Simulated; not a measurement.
**Relaxation of W2N**

Aim: in W2N, a structure type of another compound, with these elements put in, relax cell and atoms at 5 GPa, then read levels, charges and fields where it ends.

All numbers below are computed with an electronic-structure code (DFT, PBE, spin-orbit coupling, plane waves, PAW).

## Step 1: The structure

The structure is tetragonal, space group I4_1/amd (No. 141). Conventional cell: a = 4.210 Å, b = 4.210 Å, c = 8.020 Å, α = 90.00°, β = 90.00°, γ = 90.00°. W (site symmetry 2mm) is surrounded by 3 N at 2.07 to 2.11 Å. Around N (site symmetry -4m2) lie 6 W at 2.07 to 2.11 Å.

As a file:

```
W N
1.0
     0.00000    4.21040    0.00000
     4.21040    0.00000    0.00000
     2.10520    2.10520   -4.00991
W N
4 2
Cartesian
  2.1052 2.1052 -1.9408
  4.2104 2.1052 -3.9457
  4.2104 2.1052 -0.0642
  4.2104 4.2104 -2.0691
  0.0000 0.0000 0.0000
  2.1052 4.2104 -2.0050
```

The first density is read from a saved solution for the starting cell.

## Step 2: The relaxation

Contents of input.yaml:

```yaml
crystal:
  lattice:
    - [0.0, 4.210402, 0.0]
    - [4.210402, 0.0, 0.0]
    - [2.105201, 2.105201, -4.009907]
  atoms:
    - { symbol: W, position: [0.258, 0.258, 0.484] }
    - { symbol: W, position: [0.008, 0.508, 0.984] }
    - { symbol: W, position: [0.492, 0.992, 0.016] }
    - { symbol: W, position: [0.742, 0.742, 0.516] }
    - { symbol: "N", position: [0.0, 0.0, 0.0] }
    - { symbol: "N", position: [0.75, 0.25, 0.5] }
  symmetry: { tolerance: 0.0003 }
kpoints:
  mp_grid: { grid: [5, 5, 5], shift: [0, 0, 0] }
magnetization:
  noncollinear: true
  spin_orbit: true
scf:
  occupations: { method: fermi_dirac, width: 0.0338 }
  lower_state_search: "off"
hamiltonian:
  pseudopotentials: { kind: paw_fr }
  xc: pbe
basis:
  ecutwfc: 420
  fft_grid_basis: typed
relax:
  max_steps: 60
  cell: { p_target: 5.0 }
  f_tol: 0.03
output:
  forces: true
  stress: true
  eigenvalues: true
  bader: true
  populations: true
  elf: true
  write_potential: true
  volumetric_format: npy
  dos:
    e_range: [-12, 8]
    de: 0.05
    projected: { site_lists: { "N": ["N"], W: [W] } }
    method: { smearing: { sigma: 0.1, scheme: gaussian } }
checkpoint:
  read: saved_state
```

The run is started by

```
> dft run input.yaml --threads 2 --pin off --max-ram 2560MiB --backend cpu --events-out ev --progress --plain --runs-dir out
```

Log:

```text
Warning: checkpoint.read: basis.xc_grid differs: saved 1, current 2 (points along each axis for each point of the dense box; where the key is left out runs that use forces, runs that use the stress, dielectric runs by a finite field, finite-displacement phonons, runs of phonons.displacement_patterns under a GGA or a meta-GGA, phonons by method: dfpt, dielectric runs by the response, runs on support functions, runs on PAW files under a meta-GGA or a hybrid on one, runs at kind: all_electron or under a hybrid on a GGA, runs under a text's formulas of a gradient, and runs on PAW files that evaluate rPW86 or Becke's exchange or LYP's correlation can take a finer level, which can go by the root key accuracy; a number is taken as typed: the saved number, typed, holds this deck to the state's level, where the deck is accepted there); the SCF iterates at this deck's level from the saved density; a trajectory continued from that state goes on on another energy surface; basis.xc_grid: 1, typed and accepted, keeps it on the saved one
Warning: RAYON_NUM_THREADS=2 ignored (pool sized by the plan → 2); use --threads N
Engine: dft, x86_64-unknown-linux-gnu
Pseudopotentials: kind: paw_fr
Pseudopotential: W, paw_fr, valence charge 14, recommended cutoff 420 eV (normal), W.paw#standard-fr
Pseudopotential: N, paw_fr, valence charge 5, recommended cutoff 420 eV (normal), N.paw#standard-fr
Functional definition: PBE
  parameter kappa = 0.804
  parameter beta = 0.06672455060314922
  exchange = pbe_x(kappa = kappa, mu = beta*pi^2/3)
  correlation = pbe_c(beta = beta)
non-collinear run that drives no moment, with spin-orbit: no starting moment large enough to seed its density (crystal.atoms[].spin), no starting occupations that ask for one, no magnetisation constraint and no magnetic field, so the semilocal B_xc is pinned to zero
Crystal: 6 atoms, lattice volume = 71.086 Å³
Basis set: ecut = 420 eV, 1353 PW (Γ), exchange–correlation on 60×60×72 points (8 copies of the dense FFT grid, shifted against one another)
Bands: 80, of which v1, the nominal top of the filled ones, is band 66 counted from 1 (65 counted from 0)
Symmetry: 16 space group operations + 16 with time reversal
Magnetic group: BNS 141.552 (UNI 1212), of the structure as read, at distance tolerance 1.2e-3 Å
k-points: 18 of 125
Projection manifold: j_resolved (fully-relativistic pseudo-atomic orbitals)
Non-local potential: W, projectors of the file, l = 0: 3, l = 1: 4, l = 2: 4, l = 3: 2
Non-local potential: N, projectors of the file, l = 0: 2, l = 1: 4, l = 2: 2
PAW form: soft (Blöchl's): semilocal exchange-correlation on the pseudo side does not see the compensation charge
PAW one-centre angular grid: W, 590 points (default); XC on 64 Gauss nodes
PAW one-centre angular grid: N, 110 points (default); XC on 64 Gauss nodes
Initial density: read from a saved state, or passed on in memory by an earlier SCF of this step, an earlier step, the calling program or the single point that the run made first
Initial wavefunctions: pseudopotential atomic-orbital guess
Functional: x = pbe(κ = 0.804, μ = 0.2195149727645171), c = pbe(β = 0.06672455060314922)
iter 1 solved again at ethr=1.44e-6 eV; its pass at ethr=3.10e-3 eV (dr2=9.49e-4 eV) is discarded
SCF iter   1: F=—  HF=-42405.986543 eV  |F-HF|=—  |Δ(HF+E_count)|=         —  Δρ=3.71e-3  dr2=9.81e-4  dr2_m=0.00e0 (ungated)  ethr=1.44e-6  |M|=0.00e0 ∫|m|=0.00e0 μB  |m|>n=0.0e0 m-floor=0.0e0 τ_xc=0.0e0  β_m=0.30  ⟨swp⟩=2.9  Hψ=4844  notcnv=0
preconditioner: auto → Kerker (q_TF=auto, 2.695 Å⁻¹)  [metal: Δε(μ)=0.037 eV  Ē_g=8.235 eV  σ=0.034 eV  W_gap=0.25  n_scr=22 (ndim 8)  ℏωp=25.7 eV  f_vac=0.000  D(μ)=5.72/eV (n_scr^D=68)]
spin=Noncollinear: Kerker preconditioning applied to the charge; magnetization (m_x, m_y, m_z) channels mix plain (no charge-response kernel on spin).
SCF iter   2: F=—  HF=-42405.988473 eV  |F-HF|=—  |Δ(HF+E_count)|=   1.93e-3  Δρ=2.63e-3  dr2=4.04e-4  dr2_m=0.00e0 (ungated)  ethr=1.44e-6  |M|=0.00e0 ∫|m|=0.00e0 μB  |m|>n=0.0e0 m-floor=0.0e0 τ_xc=0.0e0  β_m=0.59  ⟨swp⟩=1.0  Hψ=720  notcnv=0
SCF iter   3: F=—  HF=-42405.990532 eV  |F-HF|=—  |Δ(HF+E_count)|=   2.06e-3  Δρ=4.26e-4  dr2=1.66e-5  dr2_m=0.00e0 (ungated)  ethr=6.11e-7  |M|=0.00e0 ∫|m|=0.00e0 μB  |m|>n=0.0e0 m-floor=0.0e0 τ_xc=0.0e0  β_m=0.61  ⟨swp⟩=2.5  Hψ=1088  notcnv=0
SCF iter   4: F=—  HF=-42405.990591 eV  |F-HF|=—  |Δ(HF+E_count)|=   5.97e-5  Δρ=3.49e-5  dr2=5.76e-7  dr2_m=0.00e0 (ungated)  ethr=2.51e-8  |M|=0.00e0 ∫|m|=0.00e0 μB  |m|>n=0.0e0 m-floor=0.0e0 τ_xc=0.0e0  β_m=0.81  ⟨swp⟩=2.0  Hψ=1028  notcnv=0
SCF iter   5: F=-42405.990591 eV  HF=-42405.990591 eV  |F-HF|=2.07e-9  |Δ(HF+E_count)|=   3.08e-8  Δρ=4.18e-6  dr2=4.64e-9  dr2_m=0.00e0 (ungated)  ethr=1.52e-10  |M|=0.00e0 ∫|m|=0.00e0 μB  |m|>n=0.0e0 m-floor=0.0e0 τ_xc=0.0e0  ⟨swp⟩=10.4  Hψ=4790  notcnv=0
SCF 1 converged in 5 iterations: F = -42405.990591 eV  dr2 = 4.64e-9
relax step   1: F+E_penalty+E_count = -42405.99059145 eV  Δ(F+E_penalty+E_count) = +0.000e0 eV  max|allowed force component| = 1.046e0 eV/Å  Δτ_max = 0.0000 Å  P = +13.815 GPa  Ω = 71.086 Å³  (5 SCF iters, dr2 threshold 1.00e-7 eV, accepted)
Crystal: 6 atoms, lattice volume = 72.062 Å³
Basis set: ecut = 420 eV, 1389 PW (Γ), exchange–correlation on 60×60×72 points (8 copies of the dense FFT grid, shifted against one another)
Projection manifold: j_resolved (fully-relativistic pseudo-atomic orbitals)
Initial density: handed on by an earlier stage of this run
Initial wavefunctions: those handed on with the density
iter 1 solved again at ethr=7.15e-5 eV; its pass at ethr=3.10e-3 eV (dr2=4.72e-2 eV) is discarded
SCF iter   1: F=—  HF=-42406.206777 eV  |F-HF|=—  |Δ(HF+E_count)|=         —  Δρ=1.03e-2  dr2=5.00e-2  dr2_m=0.00e0 (ungated)  ethr=7.15e-5  |M|=0.00e0 ∫|m|=0.00e0 μB  |m|>n=0.0e0 m-floor=0.0e0 τ_xc=0.0e0  β_m=0.30  ⟨swp⟩=3.0  Hψ=3420  notcnv=0
preconditioner: auto → Kerker (q_TF=auto, 2.689 Å⁻¹)  [metal: Δε(μ)=0.085 eV  Ē_g=8.010 eV  σ=0.034 eV  W_gap=0.50  n_scr=22 (ndim 8)  ℏωp=25.5 eV  f_vac=0.000  D(μ)=3.07/eV (n_scr^D=22)]
spin=Noncollinear: Kerker preconditioning applied to the charge; magnetization (m_x, m_y, m_z) channels mix plain (no charge-response kernel on spin).
SCF iter   2: F=—  HF=-42406.202102 eV  |F-HF|=—  |Δ(HF+E_count)|=   4.67e-3  Δρ=6.98e-3  dr2=1.96e-2  dr2_m=0.00e0 (ungated)  ethr=7.15e-5  |M|=0.00e0 ∫|m|=0.00e0 μB  |m|>n=0.0e0 m-floor=0.0e0 τ_xc=0.0e0  β_m=0.53  ⟨swp⟩=1.8  Hψ=784  notcnv=0
SCF iter   3: F=—  HF=-42406.199976 eV  |F-HF|=—  |Δ(HF+E_count)|=   2.13e-3  Δρ=2.12e-3  dr2=2.22e-3  dr2_m=0.00e0 (ungated)  ethr=2.97e-5  |M|=0.00e0 ∫|m|=0.00e0 μB  |m|>n=0.0e0 m-floor=0.0e0 τ_xc=0.0e0  β_m=0.66  ⟨swp⟩=2.2  Hψ=954  notcnv=0
SCF iter   4: F=—  HF=-42406.199686 eV  |F-HF|=—  |Δ(HF+E_count)|=   2.90e-4  Δρ=4.04e-4  dr2=6.12e-5  dr2_m=0.00e0 (ungated)  ethr=3.37e-6  |M|=0.00e0 ∫|m|=0.00e0 μB  |m|>n=0.0e0 m-floor=0.0e0 τ_xc=0.0e0  β_m=0.83  ⟨swp⟩=2.0  Hψ=925  notcnv=0
SCF iter   5: F=—  HF=-42406.199672 eV  |F-HF|=—  |Δ(HF+E_count)|=   1.38e-5  Δρ=7.20e-5  dr2=5.72e-6  dr2_m=0.00e0 (ungated)  ethr=9.27e-8  |M|=0.00e0 ∫|m|=0.00e0 μB  |m|>n=0.0e0 m-floor=0.0e0 τ_xc=0.0e0  β_m=0.92  ⟨swp⟩=2.0  Hψ=1026  notcnv=0
SCF iter   6: F=-42406.199671 eV  HF=-42406.199671 eV  |F-HF|=5.09e-8  |Δ(HF+E_count)|=   1.09e-6  Δρ=1.31e-5  dr2=1.26e-7  dr2_m=0.00e0 (ungated)  ethr=9.09e-10  |M|=0.00e0 ∫|m|=0.00e0 μB  |m|>n=0.0e0 m-floor=0.0e0 τ_xc=0.0e0  ⟨swp⟩=12.9  Hψ=5512  notcnv=0
SCF 2 converged in 6 iterations: F = -42406.199671 eV  dr2 = 1.26e-7
relax step   2: F+E_penalty+E_count = -42406.19967086 eV  Δ(F+E_penalty+E_count) = -2.091e-1 eV  max|allowed force component| = 1.185e-2 eV/Å  Δτ_max = 0.0651 Å  P = +6.131 GPa  Ω = 72.062 Å³  energy of the carried Pulay correction = -2.011e-3 eV  (6 SCF iters, dr2 threshold 6.00e-7 eV, accepted)
Crystal: 6 atoms, lattice volume = 72.460 Å³
Projection manifold: j_resolved (fully-relativistic pseudo-atomic orbitals)
iter 1 solved again at ethr=5.64e-7 eV; its pass at ethr=3.10e-3 eV (dr2=3.72e-4 eV) is discarded
SCF iter   1: F=—  HF=-42406.211994 eV  |F-HF|=—  |Δ(HF+E_count)|=         —  Δρ=8.10e-4  dr2=3.83e-4  dr2_m=0.00e0 (ungated)  ethr=5.64e-7  |M|=0.00e0 ∫|m|=0.00e0 μB  |m|>n=0.0e0 m-floor=0.0e0 τ_xc=0.0e0  β_m=0.30  ⟨swp⟩=2.6  Hψ=3111  notcnv=0
preconditioner: auto → Kerker (q_TF=auto, 2.686 Å⁻¹)  [metal: Δε(μ)=0.042 eV  Ē_g=7.992 eV  σ=0.034 eV  W_gap=0.29  n_scr=22 (ndim 8)  ℏωp=25.4 eV  f_vac=0.000  D(μ)=2.94/eV (n_scr^D=22)]
spin=Noncollinear: Kerker preconditioning applied to the charge; magnetization (m_x, m_y, m_z) channels mix plain (no charge-response kernel on spin).
SCF iter   2: F=—  HF=-42406.211925 eV  |F-HF|=—  |Δ(HF+E_count)|=   6.93e-5  Δρ=4.47e-4  dr2=1.03e-4  dr2_m=0.00e0 (ungated)  ethr=5.64e-7  |M|=0.00e0 ∫|m|=0.00e0 μB  |m|>n=0.0e0 m-floor=0.0e0 τ_xc=0.0e0  β_m=0.46  ⟨swp⟩=2.0  Hψ=843  notcnv=0
SCF iter   3: F=—  HF=-42406.211899 eV  |F-HF|=—  |Δ(HF+E_count)|=   2.57e-5  Δρ=1.45e-4  dr2=1.06e-5  dr2_m=0.00e0 (ungated)  ethr=1.55e-7  |M|=0.00e0 ∫|m|=0.00e0 μB  |m|>n=0.0e0 m-floor=0.0e0 τ_xc=0.0e0  β_m=0.73  ⟨swp⟩=2.0  Hψ=941  notcnv=0
SCF iter   4: F=-42406.211896 eV  HF=-42406.211896 eV  |F-HF|=2.63e-7  |Δ(HF+E_count)|=   2.86e-6  Δρ=2.15e-5  dr2=3.97e-7  dr2_m=0.00e0 (ungated)  ethr=9.09e-10  |M|=0.00e0 ∫|m|=0.00e0 μB  |m|>n=0.0e0 m-floor=0.0e0 τ_xc=0.0e0  ⟨swp⟩=11.4  Hψ=5671  notcnv=0
SCF 3 converged in 4 iterations: F = -42406.211896 eV  dr2 = 3.97e-7
relax step   3: F+E_penalty+E_count = -42406.21189572 eV  Δ(F+E_penalty+E_count) = -1.222e-2 eV  max|allowed force component| = 1.788e-2 eV/Å  Δτ_max = 0.0000 Å  P = +4.100 GPa  Ω = 72.460 Å³  energy of the carried Pulay correction = -2.823e-3 eV  (4 SCF iters, dr2 threshold 6.00e-7 eV, accepted)
Crystal: 6 atoms, lattice volume = 72.268 Å³
Projection manifold: j_resolved (fully-relativistic pseudo-atomic orbitals)
iter 1 solved again at ethr=1.30e-7 eV; its pass at ethr=3.10e-3 eV (dr2=8.60e-5 eV) is discarded
SCF iter   1: F=—  HF=-42406.206811 eV  |F-HF|=—  |Δ(HF+E_count)|=         —  Δρ=4.75e-4  dr2=7.92e-5  dr2_m=0.00e0 (ungated)  ethr=1.30e-7  |M|=0.00e0 ∫|m|=0.00e0 μB  |m|>n=0.0e0 m-floor=0.0e0 τ_xc=0.0e0  β_m=0.30  ⟨swp⟩=3.2  Hψ=3055  notcnv=0
preconditioner: auto → Kerker (q_TF=auto, 2.687 Å⁻¹)  [metal: Δε(μ)=0.043 eV  Ē_g=8.010 eV  σ=0.034 eV  W_gap=0.30  n_scr=22 (ndim 8)  ℏωp=25.5 eV  f_vac=0.000  D(μ)=2.99/eV (n_scr^D=22)]
spin=Noncollinear: Kerker preconditioning applied to the charge; magnetization (m_x, m_y, m_z) channels mix plain (no charge-response kernel on spin).
SCF iter   2: F=—  HF=-42406.206804 eV  |F-HF|=—  |Δ(HF+E_count)|=   6.76e-6  Δρ=3.32e-4  dr2=3.80e-5  dr2_m=0.00e0 (ungated)  ethr=1.20e-7  |M|=0.00e0 ∫|m|=0.00e0 μB  |m|>n=0.0e0 m-floor=0.0e0 τ_xc=0.0e0  β_m=0.58  ⟨swp⟩=1.1  Hψ=721  notcnv=0
SCF iter   3: F=—  HF=-42406.206801 eV  |F-HF|=—  |Δ(HF+E_count)|=   3.81e-6  Δρ=9.56e-5  dr2=4.55e-6  dr2_m=0.00e0 (ungated)  ethr=5.76e-8  |M|=0.00e0 ∫|m|=0.00e0 μB  |m|>n=0.0e0 m-floor=0.0e0 τ_xc=0.0e0  β_m=0.66  ⟨swp⟩=1.8  Hψ=908  notcnv=0
SCF iter   4: F=-42406.206800 eV  HF=-42406.206800 eV  |F-HF|=1.33e-7  |Δ(HF+E_count)|=   7.00e-7  Δρ=2.05e-5  dr2=2.41e-7  dr2_m=0.00e0 (ungated)  ethr=9.09e-10  |M|=0.00e0 ∫|m|=0.00e0 μB  |m|>n=0.0e0 m-floor=0.0e0 τ_xc=0.0e0  ⟨swp⟩=11.9  Hψ=5584  notcnv=0
SCF 4 converged in 4 iterations: F = -42406.206800 eV  dr2 = 2.41e-7
relax step   4: F+E_penalty+E_count = -42406.20679967 eV  Δ(F+E_penalty+E_count) = +5.096e-3 eV  max|allowed force component| = 2.978e-2 eV/Å  Δτ_max = 0.0027 Å  P = +5.017 GPa  Ω = 72.268 Å³  energy of the carried Pulay correction = -2.431e-3 eV  (4 SCF iters, dr2 threshold 6.00e-7 eV, accepted)
Crystal: 6 atoms, lattice volume = 72.278 Å³
Projection manifold: j_resolved (fully-relativistic pseudo-atomic orbitals)
iter 1 solved again at ethr=3.19e-8 eV; its pass at ethr=3.10e-3 eV (dr2=2.10e-5 eV) is discarded
SCF iter   1: F=—  HF=-42406.207187 eV  |F-HF|=—  |Δ(HF+E_count)|=         —  Δρ=2.40e-4  dr2=1.73e-5  dr2_m=0.00e0 (ungated)  ethr=3.19e-8  |M|=0.00e0 ∫|m|=0.00e0 μB  |m|>n=0.0e0 m-floor=0.0e0 τ_xc=0.0e0  β_m=0.30  ⟨swp⟩=2.8  Hψ=2776  notcnv=0
preconditioner: auto → Kerker (q_TF=auto, 2.687 Å⁻¹)  [metal: Δε(μ)=0.044 eV  Ē_g=8.012 eV  σ=0.034 eV  W_gap=0.31  n_scr=22 (ndim 8)  ℏωp=25.5 eV  f_vac=0.000  D(μ)=2.94/eV (n_scr^D=22)]
spin=Noncollinear: Kerker preconditioning applied to the charge; magnetization (m_x, m_y, m_z) channels mix plain (no charge-response kernel on spin).
SCF iter   2: F=—  HF=-42406.207189 eV  |F-HF|=—  |Δ(HF+E_count)|=   1.52e-6  Δρ=1.73e-4  dr2=8.23e-6  dr2_m=0.00e0 (ungated)  ethr=2.62e-8  |M|=0.00e0 ∫|m|=0.00e0 μB  |m|>n=0.0e0 m-floor=0.0e0 τ_xc=0.0e0  β_m=0.63  ⟨swp⟩=1.0  Hψ=720  notcnv=0
SCF iter   3: F=—  HF=-42406.207185 eV  |F-HF|=—  |Δ(HF+E_count)|=   3.66e-6  Δρ=3.90e-5  dr2=9.95e-7  dr2_m=0.00e0 (ungated)  ethr=1.25e-8  |M|=0.00e0 ∫|m|=0.00e0 μB  |m|>n=0.0e0 m-floor=0.0e0 τ_xc=0.0e0  β_m=0.61  ⟨swp⟩=1.4  Hψ=761  notcnv=0
SCF iter   4: F=—  HF=-42406.207185 eV  |F-HF|=—  |Δ(HF+E_count)|=   1.42e-7  Δρ=9.74e-6  dr2=5.26e-8  dr2_m=0.00e0 (ungated)  ethr=1.51e-9  |M|=0.00e0 ∫|m|=0.00e0 μB  |m|>n=0.0e0 m-floor=0.0e0 τ_xc=0.0e0  β_m=0.81  ⟨swp⟩=2.0  Hψ=1004  notcnv=0
SCF iter   5: F=-42406.207185 eV  HF=-42406.207185 eV  |F-HF|=3.93e-10  |Δ(HF+E_count)|=   1.12e-8  Δρ=1.83e-6  dr2=1.26e-9  dr2_m=0.00e0 (ungated)  ethr=1.97e-11  |M|=0.00e0 ∫|m|=0.00e0 μB  |m|>n=0.0e0 m-floor=0.0e0 τ_xc=0.0e0  ⟨swp⟩=12.3  Hψ=4783  notcnv=0
SCF 5 converged in 5 iterations: F = -42406.207185 eV  dr2 = 1.26e-9
relax step   5: F+E_penalty+E_count = -42406.20718501 eV  Δ(F+E_penalty+E_count) = -3.853e-4 eV  max|allowed force component| = 4.656e-3 eV/Å  Δτ_max = 0.0016 Å  P = +4.995 GPa  Ω = 72.278 Å³  energy of the carried Pulay correction = -2.454e-3 eV  (5 SCF iters, dr2 threshold 1.30e-8 eV, accepted)
Crystal: 6 atoms, lattice volume = 72.276 Å³
Projection manifold: j_resolved (fully-relativistic pseudo-atomic orbitals)
iter 1 solved again at ethr=2.29e-9 eV; its pass at ethr=3.10e-3 eV (dr2=1.51e-6 eV) is discarded
SCF iter   1: F=—  HF=-42406.207126 eV  |F-HF|=—  |Δ(HF+E_count)|=         —  Δρ=6.70e-5  dr2=1.59e-6  dr2_m=0.00e0 (ungated)  ethr=2.29e-9  |M|=0.00e0 ∫|m|=0.00e0 μB  |m|>n=0.0e0 m-floor=0.0e0 τ_xc=0.0e0  β_m=0.30  ⟨swp⟩=3.1  Hψ=3040  notcnv=0
preconditioner: auto → Kerker (q_TF=auto, 2.687 Å⁻¹)  [metal: Δε(μ)=0.045 eV  Ē_g=8.011 eV  σ=0.034 eV  W_gap=0.31  n_scr=22 (ndim 8)  ℏωp=25.5 eV  f_vac=0.000  D(μ)=2.94/eV (n_scr^D=22)]
spin=Noncollinear: Kerker preconditioning applied to the charge; magnetization (m_x, m_y, m_z) channels mix plain (no charge-response kernel on spin).
SCF iter   2: F=—  HF=-42406.207125 eV  |F-HF|=—  |Δ(HF+E_count)|=   1.37e-7  Δρ=4.94e-5  dr2=8.66e-7  dr2_m=0.00e0 (ungated)  ethr=2.29e-9  |M|=0.00e0 ∫|m|=0.00e0 μB  |m|>n=0.0e0 m-floor=0.0e0 τ_xc=0.0e0  β_m=0.65  ⟨swp⟩=1.0  Hψ=720  notcnv=0
SCF iter   3: F=—  HF=-42406.207125 eV  |F-HF|=—  |Δ(HF+E_count)|=   1.56e-7  Δρ=7.23e-6  dr2=4.04e-8  dr2_m=0.00e0 (ungated)  ethr=1.31e-9  |M|=0.00e0 ∫|m|=0.00e0 μB  |m|>n=0.0e0 m-floor=0.0e0 τ_xc=0.0e0  β_m=0.63  ⟨swp⟩=2.3  Hψ=1129  notcnv=0
```

[end of part 1 of 2]

Timing: the run behind this (6 atoms in its input) took 97 s (wall time) on 2 threads of Intel Xeon 6975P-C (Granite Rapids), with a peak memory of 0.69 GiB. The host was shared, so the time is rough. The program was a development build.
